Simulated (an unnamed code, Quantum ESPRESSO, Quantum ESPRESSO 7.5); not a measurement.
**Sc(0001), 4 layers, one monolayer of S on fcc sites: capacitance across a vacuum gap**

How does the Fermi level of Sc(0001), 4 layers, one monolayer of S on fcc sites move as charge is added against a counter-electrode?

Method: plane-wave DFT, PBE, GBRV ultrasoft pseudopotentials (geometry by the unnamed code with PAW datasets; geometry under PBE), in Quantum ESPRESSO 7.5.

**1. The structure**

The cell holds 5 atoms: 4 Sc and 1 S. Its edges and angles: a = 3.310 Å, b = 3.310 Å, c = 25.914 Å, α = 90.0°, β = 90.0°, γ = 60.0°. It derives from Sc. Vacuum lies along c.

**2. Relaxation with the unnamed code**

The geometry comes first, from a plane-wave PAW code, so that the later runs on this slab share one structure.

Input file input.yaml:

```yaml
crystal:
  lattice:
    - [3.31, 0.0, 0.0]
    - [1.655, 2.8665440865, 0.0]
    - [0.0, 0.0, 25.91421]
  atoms:
    - { symbol: Sc, position: [0.6666666667, 0.6666666667, 0.3009931617] }
    - { symbol: Sc, position: [0.0, 0.0, 0.4027932937] }
    - { symbol: Sc, position: [0.6666666667, 0.6666666667, 0.5045934258] }
    - { symbol: Sc, position: [0.0, 0.0, 0.6063935578] }
    - { symbol: S, position: [0.3333333333, 0.3333333333, 0.6827026559] }
kpoints:
  mp_grid: { grid: [12, 12, 1] }
hamiltonian:
  xc: pbe
scf:
  occupations: { method: fermi_dirac, width: 0.1 }
  convergence: { dr2_threshold: 1.0e-08 }
efield:
  axis: 3
  dipole_correction: true
  ramp_position: 0.97
  ramp_width: 0.04
relax:
  f_tol: 0.01
  constraints: [{ sites: [0, 1] }]
output:
  write_potential: true
  write_density: true
  volumetric_format: npy
```

Command:

```console
dft run input.yaml --threads 4 --pin off --max-ram 8192MiB --backend cpu --events-out ev --progress --plain --runs-dir out
```

Numbers of over 12 decimals in the logs are rounded to 6 here.

What it wrote:

```text
Engine: dft, aarch64-unknown-linux-gnu
Pseudopotentials: kind: paw
Pseudopotential: Sc, paw, valence charge 11, recommended cutoff 420 eV (normal), Sc.paw
Pseudopotential: S, paw, valence charge 6, recommended cutoff 420 eV (normal), S.paw
Functional definition: PBE
  parameter kappa = 0.804
  parameter beta = 0.066725
  exchange = pbe_x(kappa = kappa, mu = beta*pi^2/3)
  correlation = pbe_c(beta = beta)
Crystal: 5 atoms, lattice volume = 245.881 Å³
Basis set: ecut = 420 eV, 4875 PW (Γ), exchange–correlation on 48×48×360 points (8 copies of the dense FFT grid, shifted against one another)
Bands: 30, of which v1, the nominal top of the filled ones, is band 25 counted from 1 (24 counted from 0)
Symmetry: 6 space group operations
Space group: P3m1 (ITA 156), of the structure as read, at distance tolerance 6.3e-5 Å
k-points: 19 of 144 (time reversal used)
Non-local potential: Sc, projectors of the file, l = 0: 3, l = 1: 2, l = 2: 3, l = 3: 1
Non-local potential: S, projectors of the file, l = 0: 2, l = 1: 2, l = 2: 2
PAW form: soft (Blöchl's): semilocal exchange-correlation on the pseudo side does not see the compensation charge
PAW one-centre angular grid: Sc, 590 points (default); XC on 64 Gauss nodes
PAW one-centre angular grid: S, 110 points (default); XC on 64 Gauss nodes
Initial density: superposition of atomic densities (neutral atoms: chi_scale 0, normalization atom), corrected by the library's trained network
Initial wavefunctions: pseudopotential atomic-orbital guess
Functional: x = pbe(κ = 0.804, μ = 0.219515), c = pbe(β = 0.066725)
SCF iter   1: F=—  HF=-9445.634527 eV  |F-HF|=—  |Δ(HF+E_count)|=         —  Δρ=4.69e-3  dr2=4.62e-1  ethr=1.77e-3  p=-0.132 e·Å  D=-9.71e-2 V/Å  ΔV_dip=2.52 eV  dr2_dipole=2.54e-1  V_vac-E_F(+/−)=6.08/3.56 eV  ⟨swp⟩=7.1  Hψ=5806  notcnv=0
efield: sawtooth ramp at fractional position 0.9700 (set: `efield.ramp_position`, or a place that a band, a saddle search or an elastic batch's reference lends), width 0.0400; the density the first Hamiltonian is built on has a dipole p = -0.132 e·Å; the dipole correction subtracts the counter field D = -9.71e-2 V/Å, which shifts the + side's vacuum level by +2.52 eV against the − side's; the planar-averaged density in the ramp window peaks in size at 4.9e-5 e/Å³
automatic band count: the SCF goes on with 35 bands, as 30 were too few: the levels above may hold too much charge
preconditioner: auto → LDOS  [metal: Δε(μ)=0.022 eV  Ē_g=3.946 eV  σ=0.100 eV  W_gap=0.06  n_scr=16 (ndim 8)  ℏωp=10.0 eV  f_vac=0.468  D(μ)=9.03/eV (n_scr^D=86)  β→1.0]
SCF iter   2: F=—  HF=-9445.621748 eV  |F-HF|=—  |Δ(HF+E_count)|=   1.28e-2  Δρ=1.32e-3  dr2=7.24e-3  ethr=9.24e-4  p=-0.147 e·Å  D=-1.08e-1 V/Å  ΔV_dip=2.81 eV  dr2_dipole=2.32e-3  V_vac-E_F(+/−)=6.41/3.61 eV  ⟨swp⟩=1.0  Hψ=817  notcnv=0
SCF iter   3: F=—  HF=-9445.622425 eV  |F-HF|=—  |Δ(HF+E_count)|=   6.77e-4  Δρ=6.51e-4  dr2=5.07e-3  ethr=1.45e-5  p=-0.141 e·Å  D=-1.04e-1 V/Å  ΔV_dip=2.69 eV  dr2_dipole=3.77e-4  V_vac-E_F(+/−)=6.32/3.62 eV  ⟨swp⟩=2.3  Hψ=906  notcnv=0
SCF iter   4: F=—  HF=-9445.622288 eV  |F-HF|=—  |Δ(HF+E_count)|=   1.37e-4  Δρ=2.69e-4  dr2=7.56e-4  ethr=1.01e-5  p=-0.142 e·Å  D=-1.05e-1 V/Å  ΔV_dip=2.72 eV  dr2_dipole=1.25e-4  V_vac-E_F(+/−)=6.35/3.63 eV  ⟨swp⟩=2.0  Hψ=763  notcnv=0
SCF iter   5: F=—  HF=-9445.622276 eV  |F-HF|=—  |Δ(HF+E_count)|=   1.22e-5  Δρ=1.23e-4  dr2=6.71e-5  ethr=1.51e-6  p=-0.141 e·Å  D=-1.04e-1 V/Å  ΔV_dip=2.70 eV  dr2_dipole=1.52e-6  V_vac-E_F(+/−)=6.34/3.64 eV  ⟨swp⟩=2.0  Hψ=777  notcnv=0
SCF iter   6: F=—  HF=-9445.622284 eV  |F-HF|=—  |Δ(HF+E_count)|=   8.77e-6  Δρ=2.93e-5  dr2=6.51e-6  ethr=1.34e-7  p=-0.141 e·Å  D=-1.04e-1 V/Å  ΔV_dip=2.69 eV  dr2_dipole=4.32e-7  V_vac-E_F(+/−)=6.34/3.64 eV  ⟨swp⟩=2.1  Hψ=888  notcnv=0
SCF iter   7: F=—  HF=-9445.622191 eV  |F-HF|=—  |Δ(HF+E_count)|=   9.35e-5  Δρ=1.36e-5  dr2=1.86e-6  ethr=1.30e-8  p=-0.141 e·Å  D=-1.04e-1 V/Å  ΔV_dip=2.69 eV  dr2_dipole=1.60e-7  V_vac-E_F(+/−)=6.34/3.65 eV  ⟨swp⟩=2.1  Hψ=870  notcnv=0
SCF iter   8: F=—  HF=-9445.622191 eV  |F-HF|=—  |Δ(HF+E_count)|=   9.38e-8  Δρ=4.42e-6  dr2=3.64e-7  ethr=3.71e-9  p=-0.141 e·Å  D=-1.04e-1 V/Å  ΔV_dip=2.69 eV  dr2_dipole=2.29e-8  V_vac-E_F(+/−)=6.34/3.65 eV  ⟨swp⟩=2.0  Hψ=785  notcnv=0
SCF iter   9: F=—  HF=-9445.622191 eV  |F-HF|=—  |Δ(HF+E_count)|=   3.32e-8  Δρ=1.75e-6  dr2=3.61e-8  ethr=7.29e-10  p=-0.141 e·Å  D=-1.04e-1 V/Å  ΔV_dip=2.69 eV  dr2_dipole=2.63e-9  V_vac-E_F(+/−)=6.34/3.65 eV  ⟨swp⟩=1.4  Hψ=698  notcnv=0
SCF iter  10: F=-9445.622191 eV  HF=-9445.622191 eV  |F-HF|=9.28e-10  |Δ(HF+E_count)|=   7.92e-9  Δρ=5.36e-7  dr2=2.84e-9  ethr=2.00e-11  p=-0.141 e·Å  D=-1.04e-1 V/Å  ΔV_dip=2.69 eV  dr2_dipole=5.03e-11  V_vac-E_F(+/−)=6.34/3.65 eV  ⟨swp⟩=8.8  Hψ=3869  notcnv=0
SCF 1 converged in 10 iterations: F = -9445.622191 eV  dr2 = 2.84e-9
  greatest PAW one-centre occupation: 0.998 electrons in one spin orbital (limit 2), on the Sc atom at site 2 (counted from 0), in its partial waves of l = 0
relax step   1: F+E_penalty+E_count = -9445.62219114 eV  Δ(F+E_penalty+E_count) = +0.000e0 eV  max|allowed force component| = 2.334e0 eV/Å  Δτ_max = 0.0000 Å  (10 SCF iters, accepted)
Bands: 35, of which v1, the nominal top of the filled ones, is band 25 counted from 1 (24 counted from 0)
Initial density: handed on by an earlier stage of this run
Initial wavefunctions: those handed on with the density
SCF iter   1: F=—  HF=-9446.627484 eV  |F-HF|=—  |Δ(HF+E_count)|=         —  Δρ=1.14e-2  dr2=2.17e0  ethr=3.10e-3  p=-0.141 e·Å  D=-1.04e-1 V/Å  ΔV_dip=2.69 eV  dr2_dipole=1.09e-1  V_vac-E_F(+/−)=6.30/3.62 eV  ⟨swp⟩=5.3  Hψ=1956  notcnv=0
efield: sawtooth ramp at fractional position 0.9700 (set: `efield.ramp_position`, or a place that a band, a saddle search or an elastic batch's reference lends), width 0.0400; the density the first Hamiltonian is built on has a dipole p = -0.141 e·Å; the dipole correction subtracts the counter field D = -1.04e-1 V/Å, which shifts the + side's vacuum level by +2.69 eV against the − side's; the planar-averaged density in the ramp window peaks in size at 9.7e-7 e/Å³
preconditioner: auto → LDOS  [metal: Δε(μ)=0.019 eV  Ē_g=4.315 eV  σ=0.100 eV  W_gap=0.05  n_scr=16 (ndim 8)  ℏωp=10.0 eV  f_vac=0.476  D(μ)=8.13/eV (n_scr^D=74)  β→1.0]
SCF iter   2: F=—  HF=-9446.506789 eV  |F-HF|=—  |Δ(HF+E_count)|=   1.21e-1  Δρ=7.25e-3  dr2=2.55e-1  ethr=3.10e-3  p=-0.102 e·Å  D=-7.48e-2 V/Å  ΔV_dip=1.94 eV  dr2_dipole=7.89e-3  V_vac-E_F(+/−)=5.57/3.63 eV  ⟨swp⟩=2.1  Hψ=1176  notcnv=0
[...]
SCF iter   7: F=—  HF=-9446.326339 eV  |F-HF|=—  |Δ(HF+E_count)|=   2.31e-5  Δρ=2.86e-5  dr2=4.20e-6  ethr=8.44e-8  p=-0.069 e·Å  D=-5.11e-2 V/Å  ΔV_dip=1.32 eV  dr2_dipole=3.59e-8  V_vac-E_F(+/−)=4.96/3.64 eV  ⟨swp⟩=2.0  Hψ=836  notcnv=0
SCF iter   8: F=—  HF=-9446.326251 eV  |F-HF|=—  |Δ(HF+E_count)|=   8.80e-5  Δρ=9.45e-6  dr2=3.38e-7  ethr=8.39e-9  p=-0.069 e·Å  D=-5.11e-2 V/Å  ΔV_dip=1.32 eV  dr2_dipole=4.69e-9  V_vac-E_F(+/−)=4.96/3.64 eV  ⟨swp⟩=2.0  Hψ=871  notcnv=0
SCF iter   9: F=—  HF=-9446.326251 eV  |F-HF|=—  |Δ(HF+E_count)|=   1.82e-7  Δρ=3.74e-6  dr2=7.15e-8  ethr=6.75e-10  p=-0.069 e·Å  D=-5.11e-2 V/Å  ΔV_dip=1.32 eV  dr2_dipole=5.08e-9  V_vac-E_F(+/−)=4.96/3.64 eV  ⟨swp⟩=2.0  Hψ=1018  notcnv=0
SCF iter  10: F=-9446.326251 eV  HF=-9446.326251 eV  |F-HF|=1.20e-8  |Δ(HF+E_count)|=   3.05e-8  Δρ=1.04e-6  dr2=2.41e-9  ethr=2.00e-11  p=-0.069 e·Å  D=-5.11e-2 V/Å  ΔV_dip=1.32 eV  dr2_dipole=3.54e-11  V_vac-E_F(+/−)=4.96/3.64 eV  ⟨swp⟩=7.2  Hψ=4166  notcnv=0
SCF 3 converged in 10 iterations: F = -9446.326251 eV  dr2 = 2.41e-9
  greatest PAW one-centre occupation: 0.998 electrons in one spin orbital (limit 2), on the Sc atom at site 1 (counted from 0), in its partial waves of l = 0
relax step   3: F+E_penalty+E_count = -9446.32625108 eV  Δ(F+E_penalty+E_count) = +1.208e-1 eV  max|allowed force component| = 2.608e0 eV/Å  Δτ_max = 0.1949 Å  (10 SCF iters, rejected (line search))
[...]
relax step   4: F+E_penalty+E_count = -9446.58201748 eV  Δ(F+E_penalty+E_count) = -1.349e-1 eV  max|allowed force component| = 2.500e-1 eV/Å  Δτ_max = 0.0974 Å  (10 SCF iters, accepted)
[...]
relax step   5: F+E_penalty+E_count = -9446.58281865 eV  Δ(F+E_penalty+E_count) = -8.012e-4 eV  max|allowed force component| = 6.420e-2 eV/Å  Δτ_max = 0.0615 Å  (9 SCF iters, accepted)
SCF iter   1: F=—  HF=-9446.587335 eV  |F-HF|=—  |Δ(HF+E_count)|=         —  Δρ=2.05e-3  dr2=9.12e-2  ethr=1.90e-3  p=-0.102 e·Å  D=-7.52e-2 V/Å  ΔV_dip=1.95 eV  dr2_dipole=8.28e-3  V_vac-E_F(+/−)=5.61/3.66 eV  ⟨swp⟩=3.0  Hψ=1340  notcnv=0
efield: sawtooth ramp at fractional position 0.9700 (set: `efield.ramp_position`, or a place that a band, a saddle search or an elastic batch's reference lends), width 0.0400; the density the first Hamiltonian is built on has a dipole p = -0.102 e·Å; the dipole correction subtracts the counter field D = -7.52e-2 V/Å, which shifts the + side's vacuum level by +1.95 eV against the − side's; the planar-averaged density in the ramp window peaks in size at 1.1e-6 e/Å³
preconditioner: auto → LDOS  [metal: Δε(μ)=0.006 eV  Ē_g=4.301 eV  σ=0.100 eV  W_gap=0.01  n_scr=16 (ndim 8)  ℏωp=10.0 eV  f_vac=0.478  D(μ)=7.82/eV (n_scr^D=72)  β→1.0]
SCF iter   2: F=—  HF=-9446.588161 eV  |F-HF|=—  |Δ(HF+E_count)|=   8.26e-4  Δρ=1.72e-3  dr2=2.79e-2  ethr=1.82e-4  p=-0.097 e·Å  D=-7.14e-2 V/Å  ΔV_dip=1.85 eV  dr2_dipole=1.36e-3  V_vac-E_F(+/−)=5.49/3.64 eV  ⟨swp⟩=2.0  Hψ=887  notcnv=0
SCF iter   3: F=—  HF=-9446.585042 eV  |F-HF|=—  |Δ(HF+E_count)|=   3.12e-3  Δρ=6.08e-4  dr2=5.31e-3  ethr=5.59e-5  p=-0.105 e·Å  D=-7.73e-2 V/Å  ΔV_dip=2.00 eV  dr2_dipole=7.08e-7  V_vac-E_F(+/−)=5.65/3.64 eV  ⟨swp⟩=2.0  Hψ=787  notcnv=0
SCF iter   4: F=—  HF=-9446.584635 eV  |F-HF|=—  |Δ(HF+E_count)|=   4.07e-4  Δρ=1.66e-4  dr2=4.62e-4  ethr=1.06e-5  p=-0.103 e·Å  D=-7.57e-2 V/Å  ΔV_dip=1.96 eV  dr2_dipole=3.88e-6  V_vac-E_F(+/−)=5.60/3.64 eV  ⟨swp⟩=2.0  Hψ=764  notcnv=0
SCF iter   5: F=—  HF=-9446.584617 eV  |F-HF|=—  |Δ(HF+E_count)|=   1.83e-5  Δρ=5.11e-5  dr2=3.78e-5  ethr=9.23e-7  p=-0.103 e·Å  D=-7.56e-2 V/Å  ΔV_dip=1.96 eV  dr2_dipole=2.38e-6  V_vac-E_F(+/−)=5.60/3.64 eV  ⟨swp⟩=1.9  Hψ=761  notcnv=0
SCF iter   6: F=—  HF=-9446.584629 eV  |F-HF|=—  |Δ(HF+E_count)|=   1.24e-5  Δρ=1.53e-5  dr2=2.01e-6  ethr=7.55e-8  p=-0.103 e·Å  D=-7.55e-2 V/Å  ΔV_dip=1.96 eV  dr2_dipole=2.03e-10  V_vac-E_F(+/−)=5.59/3.64 eV  ⟨swp⟩=2.0  Hψ=843  notcnv=0
SCF iter   7: F=—  HF=-9446.584537 eV  |F-HF|=—  |Δ(HF+E_count)|=   9.23e-5  Δρ=5.35e-6  dr2=1.55e-7  ethr=4.01e-9  p=-0.103 e·Å  D=-7.55e-2 V/Å  ΔV_dip=1.96 eV  dr2_dipole=5.85e-8  V_vac-E_F(+/−)=5.59/3.64 eV  ⟨swp⟩=2.0  Hψ=799  notcnv=0
SCF iter   8: F=—  HF=-9446.584537 eV  |F-HF|=—  |Δ(HF+E_count)|=   5.00e-8  Δρ=2.56e-6  dr2=2.05e-8  ethr=3.09e-10  p=-0.103 e·Å  D=-7.55e-2 V/Å  ΔV_dip=1.96 eV  dr2_dipole=5.58e-10  V_vac-E_F(+/−)=5.59/3.64 eV  ⟨swp⟩=2.1  Hψ=904  notcnv=0
SCF iter   9: F=-9446.584537 eV  HF=-9446.584537 eV  |F-HF|=2.52e-9  |Δ(HF+E_count)|=   2.17e-8  Δρ=6.70e-7  dr2=1.88e-9  ethr=2.00e-11  p=-0.103 e·Å  D=-7.55e-2 V/Å  ΔV_dip=1.96 eV  dr2_dipole=9.27e-11  V_vac-E_F(+/−)=5.59/3.64 eV  ⟨swp⟩=9.1  Hψ=3900  notcnv=0
SCF 6 converged in 9 iterations: F = -9446.584537 eV  dr2 = 1.88e-9
relax step   6: F+E_penalty+E_count = -9446.58453705 eV  Δ(F+E_penalty+E_count) = -1.718e-3 eV  max|allowed force component| = 4.301e-3 eV/Å  Δτ_max = 0.0373 Å  (9 SCF iters, accepted)
NSCF: frozen V_eff on 19 k-points
the band table was solved once a step of the walk had ended and its energy, with any forces and stress, was formed, with the checks that follow a solve (3060 applications of the Hamiltonian). They found nothing against the state; the energy, forces and stress were not computed again (output.eigenvalues in the input reference)
SCF converged after 9 iterations
Free energy (F): -9446.584537 eV
Harris-Foulkes:  -9446.584537 eV  (|F-HF|=2.52e-9)
Internal energy: -9446.326105 eV  (E = F + TS)
E sigma→0 (E₀):  -9446.455321 eV
Entropy (-TS):   -0.258432 eV (-51.686 meV/atom)
Fermi energy:    1.836498 eV
Dipole field:    D = -0.075515 V/Å  (p = -0.102611 e·Å, saw-weighted, corrected)
Work function:   Φ+ = 5.5941 eV   Φ− = 3.6372 eV
Levels:          The Fermi level and band energies are counted from a zero that moves with the ramp; work functions are not
--- Per-component energies (eV) ---
  E_band       = -1031.749586
  E_kinetic    = 1150.935497
  E_local      = -33939.210638  (includes V_loc(G=0)·N_el)
  E_nonlocal   = 361.178785
  E_hartree    = 16234.179757
  E_xc         = -513.901411
  E_vxc        = -603.238906  (∫ρ·V_xc dr)
  E_paw        = -4422.246224  (= ΣΔE_a)
  E_vpaw       = -469.011163  (= ΣTr[D̂ρ^β])
  E_aug_tail   = 0.000043  (compensation charges beyond the density's cutoff)
  E_efield     = 0.003874  (sawtooth field / dipole correction)
  E_vefield    = -0.757703  (∫n·V_field dr)
  E_ewald      = 11682.734211
  E_smearing   = -0.258432  (= −TS)
  E_closure    = -0.000000  (closes the sum)
  Σ components = -9446.584537   (vs F -9446.584537, Δ=0.00e0)
--- Forces (eV/Å), atoms counted from 1 ---
  atom   1  Sc     0.00000000     0.00000000     0.25847846
  atom   2  Sc    -0.00000000     0.00000000    -0.24749070
  atom   3  Sc    -0.00000000    -0.00000000    -0.00430120
  atom   4  Sc     0.00000000    -0.00000000    -0.00355274
  atom   5  S     -0.00000000    -0.00000000    -0.00315636
  max |Σ_I F_I| component: 2.26e-5 eV/Å
--- Band table (eV; the first three rows and the last of 19) ---
  k-point 0: bands = [... 21 lower, 0.5608, 0.5608, 1.3317, 1.9316, 2.5352, 3.2118, 3.2118, 3.2454, ... 6 higher]
  k-point 1: bands = [... 21 lower, 0.2561, 0.5442, 1.4311, 1.9463, 2.4929, 3.0502, 3.2263, 3.2879, ... 6 higher]
  k-point 2: bands = [... 21 lower, 0.0745, 0.4839, 1.4833, 1.9294, 2.4169, 2.7325, 2.9696, 3.1332, ... 6 higher]
  k-point 18: bands = [... 21 lower, 1.2981, 1.3831, 1.4272, 1.7794, 1.8488, 1.9473, 2.3283, 2.3458, ... 6 higher]
--- Relaxed structure (6 steps of the walk, 5 accepted, 0 SCFs on fresh bases) ---
  F+E_penalty+E_count = -9446.58453705 eV   max|allowed force component| = 4.301e-3 eV/Å
  atoms:
    - { symbol: Sc, position: [0.666667, 0.666667, 0.3009931617] }
    - { symbol: Sc, position: [-1.850371707762447e-17, -1.8503717077624468e-17, 0.4027932937] }
    - { symbol: Sc, position: [0.666667, 0.666667, 0.503142] }
    - { symbol: Sc, position: [-9.194492678041513e-18, -1.4780027317791282e-17, 0.617524] }
    - { symbol: S, position: [0.333333, 0.333333, 0.673312] }
```

Wall time 19 s (4 threads of Arm Neoverse V2, shared host); peak memory 0.57 GiB; 73 s of CPU time.

The steps of the relaxation:

| step | energy less that of the first step (eV) | largest force component (eV/Å) |
| --- | --- | --- |
| 1 | 0.0000 | 2.3338 |
| 2 | -0.8249 | 1.7541 |
| 3 | -0.7041 | 2.6080 |
| 4 | -0.9598 | 0.2500 |
| 5 | -0.9606 | 0.0642 |
| 6 | -0.9623 | 0.0043 |

Relaxation step 3 was tried and not accepted.

The atoms that moved most (Å):

| atom | dx | dy | dz | length |
| --- | --- | --- | --- | --- |
| Sc4 | 0.000 | 0.000 | 0.288 | 0.288 |
| S5 | 0.000 | 0.000 | -0.243 | 0.243 |
| Sc3 | 0.000 | 0.000 | -0.038 | 0.038 |

The relaxed structure:

```xyz
5
Lattice="3.3100 0.0000 0.0000 1.6550 2.8665 0.0000 0.0000 0.0000 25.9142" Properties=species:S:1:pos:R:3
Sc    3.3100    1.9110    7.8000
Sc    0.0000    0.0000   10.4381
Sc    3.3100    1.9110   13.0385
Sc    0.0000    0.0000   16.0026
S     1.6550    0.9555   17.4483
```

The relaxation lowers the energy by 192 meV an atom. Held were the atoms numbered 1 and 2; the forces quoted are those on the free ones.

Numbers from this step:

| Item | Value |
| --- | --- |
| free energy | -9446.5845 eV |
| energy at zero smearing | -9446.4553 eV |
| smearing term TS | 0.2584 eV |
| Fermi energy | 1.836 eV |
| symmetry operations | 6 |
| work function of the upper face | 5.594 eV |
| work function of the lower face | 3.637 eV |
| dipole along the normal | -0.1026 e·Å |

[end of part 1 of 7]

[Logs are printed without paths, hosts, clocks, repeated set-up lines and the standing remarks that a program may print on its own settings, such as how far it seeks lower states.]

[Hosts, paths, dates, database ids (printed as entryN), source tags and the programs' standing remarks are cut or masked in the printed files.]

[Maps of the electrostatic potential energy from the unnamed code leave out the sawtooth potential of an applied field or a dipole correction, so their vacuum need not be flat; planar profiles and work functions include it.]
